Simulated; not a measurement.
What does this script print? It uses the program's Python interface.

`transition.py`:
```python
'''Pressure at which two phases of Ga3Cu cross.'''

from dataclasses import dataclass

import dft as az
import numpy as np
from tabulate import tabulate


@dataclass
class RunConfig:
    xc: str = 'pbesol'
    k_spacing: float = 0.26
    occupations: str = 'fermi_dirac'
    smearing_width: float = 0.05


settings = RunConfig()


def fe3al(first, second, a):
    return (
        az.Lattice.fcc(a)
        .space_group(225)
        .atom(first, (0, 0, 0))
        .atom(second, (0.5, 0.5, 0.5))
        .atom(second, (0.25, 0.25, 0.25))
        .primitive()
    )


def reo3(first, second, a):
    return (
        az.Lattice.cubic(a)
        .space_group(221)
        .atom(first, (0, 0, 0))
        .atom(second, (0.5, 0, 0))
    )


def compute(name, crystal, pressure=0.0):
    calc = (
        crystal.calculation()
        .functional(settings.xc)
        .basis(24 * az.Ha)
        .mixing('anderson', preconditioner='kerker')
        .kpoints(spacing=settings.k_spacing)  # the mesh must be finer for metals
        .occupations(settings.occupations, width=settings.smearing_width)  # the run then minimises F = E - TS
    )
    calc = calc.relax(force_tolerance=0.01, cell=True, pressure=pressure)
    return calc.run(threads=1, backend='cpu')


def volume_per_atom(outcome):
    return abs(np.linalg.det(outcome.lattice.cell_ang)) / len(outcome.lattice.sites)

phases = {}
phases['Fe3Al'] = fe3al('Cu', 'Ga', 6.41)
phases['ReO3'] = reo3('Cu', 'Ga', 4.4)

# H = E + PV, with 1 eV per cubic angstrom equal to 160.2 GPa
pressures = [0, 5, 10, 20]
enthalpy, volume = {name: [] for name in phases}, {name: [] for name in phases}
for p in pressures:
    for name, crystal in phases.items():
        o = compute(name, crystal, pressure=p)
        volume[name].append(volume_per_atom(o))
        enthalpy[name].append(o.report['energy_sigma0_ev'] / len(o.lattice.sites) + p * volume[name][-1] / 160.21766)
gap = np.array(enthalpy['ReO3']) - np.array(enthalpy['Fe3Al'])
rows = [(p, va, vb, 1000 * d) for p, va, vb, d in zip(pressures, volume['Fe3Al'], volume['ReO3'], gap)]
print(tabulate(rows, headers=['P (GPa)', 'V Fe3Al (A^3/atom)', 'V ReO3 (A^3/atom)', 'H(ReO3) - H(Fe3Al) (meV/atom)'], floatfmt='.4f', tablefmt='simple'))
crossings = [p0 - g0 * (p1 - p0) / (g1 - g0) for p0, p1, g0, g1 in zip(pressures, pressures[1:], gap, gap[1:]) if g0 * g1 < 0]
print('crossing near', [round(float(p), 1) for p in crossings], 'GPa') if crossings else print('no crossing in this range')
```

```console
$ python transition.py
  P (GPa)    V Fe3Al (A^3/atom)    V ReO3 (A^3/atom)    H(ReO3) - H(Fe3Al) (meV/atom)
---------  --------------------  -------------------  -------------------------------
        0               15.8613              24.3620                         232.0180
        5               14.9898              22.2865                         475.6510
       10               14.3225              20.9222                         692.6254
       20               13.3457              19.0026                        1070.2202
no crossing in this range
```

Notes:
- These settings explore the input space; cutoff and mesh may be short of convergence.
- Spin is left out of this run.
- At a fixed pressure a relaxation lowers the enthalpy F + PV, while F alone can rise.
- For the metals among these phases the mesh is modest: differences between phases can be off by up to 40 meV an atom.
- Only these two structures are compared, at zero temperature and with their symmetry kept; either may be hypothetical, and another phase may be lower than both. Differences under about 40 meV an atom lie within the error of mesh and functional.
- The cells are prototypes set up for this calculation and needn't exist.
- Hardware and time: 4.6 min on 1 thread of Arm Neoverse V1 (shared host), peak memory 0.55 GiB.
